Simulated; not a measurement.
Stackings of close-packed layers of Au (one atom a layer), each relaxed to a stress under 0.05 GPa; h and k mark layers whose two neighbours have the same or different letters; energies count from the stacking AB (P6_3/mmc).

Method: DFT PBE, scalar-relativistic, plane waves, PAW.

Cutoff 420 eV; k points 18×18×5 on the computed 4-atom cell (Γ-centred); Gaussian smearing, width 0.10 eV; no spin polarisation.

Start (ABAC (khkh)):

```
CELL_PARAMETERS angstrom
2.91713 0.00000 0.00000
-1.45857 2.52631 0.00000
0.00000 0.00000 9.77809
ATOMIC_POSITIONS crystal
Au 0.00000 0.00000 0.00000
Au 0.33333 0.66667 0.25000
Au 0.00000 0.00000 0.50000
Au 0.66667 0.33333 0.75000
```

Give the relaxed structure and its energy.

The free energy falls by 1 meV/atom.

* excess energy (meV/atom): -4.3
* excess energy on a denser mesh (meV/atom): -3.1
* spacing of like layers (Å): 2.413
* a (Å): 2.933
* gap on the mesh (eV): 0
* denser mesh: 30×30×10

Relaxed structure:
```
Au
1.0
     2.93308    0.00000    0.00000
    -1.46654    2.54012    0.00000
     0.00000    0.00000    9.65254
Au
4
Direct
  0.00000 0.00000 0.00000
  0.33333 0.66667 0.25000
  0.00000 0.00000 0.50000
  0.66667 0.33333 0.75000
```

Spin-orbit coupling is left out, which matters for the bands of heavy elements.

Small energy differences in metals hang on the k mesh (about 10 mJ/m² or 1 to 2 meV/atom on the mesh of the relaxation).

It took 81 s on 1 thread of Arm Neoverse V1 (shared host), peak memory 0.51 GiB.